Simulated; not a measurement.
# Structures of KBr$_{3}$: which is lowest?

Plane-wave DFT with scalar-relativistic PAW potentials, cutoff 420 eV, Γ-centred meshes chosen by cell and gap, Gaussian smearing with energies taken to zero width. Every cell was relaxed (cell and atoms) in a run of its own, within the symmetry of its start. Functional: PBE.

Relaxed structures (starts from databases or built by putting these elements on another compound's sites):
A. P6_3/mmc, 8 atoms in the computed cell, a = 6.438 Å, c = 7.711 Å; sites (symmetry × multiplicity) K -6m2 × 2, Br mm2 × 6; start: built
B. P6/mmm, 4 atoms in the computed cell, a = 6.115 Å, c = 4.393 Å; sites (symmetry × multiplicity) K 6/mmm × 1, Br mmm × 3; start: built
C. Pm-3n, 8 atoms in the computed cell, a = 6.159 Å; sites (symmetry × multiplicity) K m-3. × 2, Br -4m.2 × 6; start: built
D. Fm-3m, 4 atoms in the computed cell, a = 8.033 Å; sites (symmetry × multiplicity) K m-3m × 4, Br -43m × 8 + m-3m × 4; start: built

**Question.** Rank them by energy. Could pressure change the order?

**Answer.**
| structure | group | E − E(lowest) (meV/atom) | V (Å³/atom) | gap on mesh (eV) |
| --- | --- | --- | --- | --- |
| C | Pm-3n | 0.0 | 29.20 | 0.00 |
| B | P6/mmm | 20.9 | 35.57 | 0.00 |
| A | P6_3/mmc | 55 | 34.60 | 0.00 |
| D | Fm-3m | 228 | 32.40 | 0.00 |

C is lowest, 21 meV/atom under B. The lowest is also the densest of these, so pressure wouldn't bring one of the others in at first order. Other structures may lie lower than all of these, and vibrations aren't counted.

Spin polarisation was left out, and a magnetic state may lie lower.

Cost: 4 timed runs behind this (PBE cell relaxation; inputs of 4 to 8 atoms) took 28 s to 1.7 min of wall time each, on one thread of Arm Neoverse V1 or Arm Neoverse V2. Launch command: `dft run input.yaml --threads 1 --pin off --max-ram 2560MiB --backend cpu --events-out ev --progress --plain --runs-dir out`. The hosts were shared with other jobs. The program was a development build.
